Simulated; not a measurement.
## LiCl: least direct gap against volume per atom

All results are calculated. Kohn-Sham gap and band edges on the k mesh of a periodic cell at fixed atoms; k points in fractions of the reciprocal cell vectors; the gap counts as zero where a band crosses the Fermi level or it is under half the smearing width; plane waves with PAW datasets, Gamma-centred k mesh.

Cell of the first row (space group F-43m, No. 216):
```
CELL_PARAMETERS angstrom
0.00000 2.64280 2.64280
2.64280 0.00000 2.64280
2.64280 2.64280 0.00000
ATOMIC_POSITIONS crystal
Li 0.00000 0.00000 0.00000
Cl 0.25000 0.25000 0.25000
```

Settings of every row: functional PBE; dispersion none; spin none; wave cutoff 420 eV; k mesh 8x8x8; occupations gaussian; smearing width 0.02 eV.

Limits: semilocal functionals tend to give too small a gap; the cell comes from a prototype or a list of computed structures and needn't be the stable phase.

| row | volume per atom (Å³) | least direct gap (eV) | band gap (eV) |
| --- | --- | --- | --- |
| 1 | 18.458 | 6.421 | 6.421 |
| 2 | 19.087 | 6.293 | 6.293 |
| 3 | 19.716 | 6.173 | 6.173 |
| 4 | 20.346 | ? | ? |
| 5 | 20.975 | 5.956 | 5.956 |
| 6 | 21.604 | 5.857 | 5.857 |
| 7 | 22.233 | 5.763 | 5.763 |
| 8 | 23.072 | 5.646 | 5.646 |

Question: what least direct gap should row 4 give?

Worked fit of least direct gap. Take t = volume per atom − 21, in Å³. The shown rows have t = -2.542, -1.913, -1.284, -0.025, 0.604, 1.233, 2.072. Least squares give least direct gap = 5.9516 − 0.1636 × t + 0.00805 × t² eV; a straight line predicts inner rows, each left out in turn, worse (root mean square 0.014 against 0.0017 eV). The rows lie off it by 0.002, -0.001, -0.002, 0.000, 0.001, 0.001, -0.001. The withheld row has t = -0.654, so the fit gives 5.9516 − 0.1636 × (-0.654) + 0.00805 × (-0.654)² = 6.062 eV.

The calculation gave 6.061 eV. The fit lies 0.001 eV (0.13 % of the column's range) above it, one unit of the last digit.

The other values of row 4: band gap 6.061 eV.

Run times: 8 timed runs behind this (PBE single point; inputs of 2 atoms) took 1.2 to 14 s of wall time each (median 1.4 s), on one thread of Arm Neoverse V1. Launch command: `dft run input.yaml --threads 1 --pin off --max-ram 2048MiB --backend cpu --events-out ev --progress --plain --runs-dir out`. The hosts were shared, so the times are rough. The program was a development build.
